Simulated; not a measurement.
**Two states of EuBi₂SIO₃**

```
Bi Eu I S O
1.0
     3.96905    0.01665   -0.01840
     0.01665    4.07349   -0.01641
    -0.04483   -0.03998   10.15770
Bi Eu I S O
2 1 1 1 3
Direct
  0.47316 0.58102 0.74338
  0.50675 0.53059 0.25871
  0.01375 0.02407 0.01007
  0.00368 0.92676 0.52294
  0.50482 0.03113 0.87269
  0.03391 0.52728 0.86646
  0.49833 0.95304 0.13524
  0.98388 0.51803 0.14585
```

The numbers come from plane-wave PAW DFT: r2SCAN, with U_eff = 3.21 eV on Eu f (all-electron-ortho-atomic projectors), 500 eV, 5×5×2 Γ-centred k points, fermi-dirac occupations (width 0.1 eV). Nothing was relaxed.

State A: Eu3 up (collinear spin). State B: no moments (no spin polarisation).

**Question.** Which state is lower, and how do they differ?

**Answer.** State A is lower by 779.5 meV an atom at zero smearing.

```json
{"state": "A", "free energy (meV/atom)": "0.0", "largest moment in a small sphere (μB)": "5.95", "net moment (μB/cell)": "6.00", "gap on mesh (eV)": "1.22", "pressure (GPa)": "11.1", "largest force (eV/Å)": "4.12"}
{"state": "B", "free energy (meV/atom)": "779.6", "largest moment in a small sphere (μB)": "0.00", "net moment (μB/cell)": "0.00", "gap on mesh (eV)": "1.58", "pressure (GPa)": "10.4", "largest force (eV/Å)": "4.11"}
```

Origin: a cell with a point defect, so it need not be a known compound. Caveats: an odd or shifted mesh can miss the band edges, so this level's true gap may be smaller; no spin-orbit coupling, which can shift this gap by tenths of an eV; atoms or cell far from equilibrium; open f shell without moments.

Timing: of two timed runs behind this (inputs of 8 atoms), the shorter took 1.8 min of wall time and the longer 2.2 min, on one thread (processor not recorded). The program was a development build.
